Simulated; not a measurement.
The elements of this relaxed trial crystal are hidden behind letters.

```
lattice vectors (Å)
   3.0032    0.0000    0.0000
  -1.5016    2.6009    0.0000
   0.0000    0.0000    7.7285
fractional positions
X 0.3333 0.6667 0.6674
X 0.6667 0.3333 0.3326
Z 0.0000 0.0000 0.0000
Q 0.3333 0.6667 0.1438
Q 0.6667 0.3333 0.8562
Q 0.0000 0.0000 0.5000
```

These are results of DFT PBE, scalar-relativistic, plane waves, PAW, not measurements. Plane waves to 420 eV, a 12×12×4 mesh through Γ for the 6-atom cell and 0.10 eV Gaussian smearing; no spin polarisation.

* Space group: P-3m1 (No. 164)
* Conventional cell: a = 3.003 Å, c = 7.729 Å
* Volume per atom: 10.06 Å³
* Density: 4.49 g/cm³
* Energy over the elements: −0.22 eV/atom
* Gap on the 12×12×4 mesh of the 6-atom cell: 0 eV (a metal)

Energies are uncorrected and count from the elements' standard states at the same level.

Task: X is an s-block element of period 3, Z is a p-block element of period 4 and Q is a p-block element of period 2. Which elements are they?

Result: X = Mg, Z = Ge, Q = N, so the formula is Mg2GeN3. Density times volume gives a mean mass of 4.49 × 10.06/1.6605 = 27.2 u per atom, and this set has 27.2 u. Mg is surrounded by 6 N at 2.16–2.27 Å; around Ge lie 6 N at 2.06 Å; N on a site of symmetry 3m is surrounded by 3 Ge at 2.06 Å and 3 Mg at 2.27 Å; 1 more site not described. Other sets within the hints have nearly the same mass, so mass alone doesn't settle it; this one was computed.

An odd number of electrons in the primitive cell allows no gap without spin; a larger cell or a magnetic state could open one. The cell is a metal run without spin; a magnetic state may lie lower. A later test with randomly moved atoms came back to the same energy, though modes that don't fit the test's cell weren't probed.

Cost: of two of the runs behind this (PBE cell relaxation; inputs of 6 atoms), the shorter needed 13 s of wall time and the longer 24 s, on one thread of Intel Xeon Platinum 8375C (Ice Lake). Launch command: `dft run input.yaml --threads 1 --pin off --max-ram 2560MiB --backend cpu --events-out ev --progress --plain --runs-dir out`. The hosts were shared with other jobs. The program was a development build.
